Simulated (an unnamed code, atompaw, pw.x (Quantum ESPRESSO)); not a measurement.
## Equation-of-state test of one PAW (atompaw) potential (beryllium (Be))

atompaw 4.2.0.5 input, output lines left out:

```
Be 4
GGA-PBE scalarrelativistic loggrid 1500 logderivrange -2 5 176
2 2 0 0 0 0
2 1 0
0 0 0
c
v
v
2
3.00 2.65 2.85 2.35
y
-0.1
n
y
0.35
n
y
0.25
n
custom polynom2 7 10 vanderbiltortho besselshape
3 -0.5 troulliermartins
3.00
3.00
3.00
3.00
3.00
```

Crystal test: fcc Be in pw.x 7.5, no spin, 18³ k-points, Fermi–Dirac smearing 0.01 Ry, cutoffs 40/400 Ry. The reference is all-electron LAPW (unnamed code) with the same functional, mesh and smearing; V0 and B0 come from Birch–Murnaghan fits to the pressures at five volumes. Errors are pseudo minus all-electron; Δ is the rms difference of the E(V) curves that follow from these fits, minima aligned, over ±6 % about the mean V0. Mesh and smearing are coarse, so the numbers serve the comparison and aren't converged zero-temperature values; the lattice is a test structure that the element need not adopt.

All-electron: a0 = 3.160 Å (V0 = 7.89 Å³/atom), B0 = 119.0 GPa.

**Question.** How far does the potential miss the all-electron equation of state?

**Answer.** mean pressure error (GPa): +88.58. The pressure does not cross zero within the volumes sampled, so no fit is given. The largest radius (3.00 bohr) exceeds half the bond length (2.11 bohr), so the spheres overlap, which is one possible source of error among others. This is a poor potential for the solid.

```json
{"V (Å³/atom)": "7.518", "P all-electron (GPa)": "6.22", "P pseudo (GPa)": "116.42"}
{"V (Å³/atom)": "7.716", "P all-electron (GPa)": "2.75", "P pseudo (GPa)": "101.03"}
{"V (Å³/atom)": "7.914", "P all-electron (GPa)": "-0.36", "P pseudo (GPa)": "87.14"}
{"V (Å³/atom)": "8.112", "P all-electron (GPa)": "-3.15", "P pseudo (GPa)": "74.66"}
{"V (Å³/atom)": "8.310", "P all-electron (GPa)": "-5.65", "P pseudo (GPa)": "63.49"}
```

**Question.** At the middle volume, how do free energy and pressure move when the wave cutoff is lowered (ecutrho held at 400 Ry)?

**Answer.**

```csv
cutoff (Ry),shift of F (meV/atom),shift of P (GPa)
18,+10.4,-0.50
24,+6.7,-0.19
32,+1.1,+0.14
```

The run at the middle volume (195 k-points, 13 iterations) took about 20 s on one core of a shared host (Intel(R) Xeon(R) Processor @ 2.60GHz, 24 threads, 32 GiB, load 14).
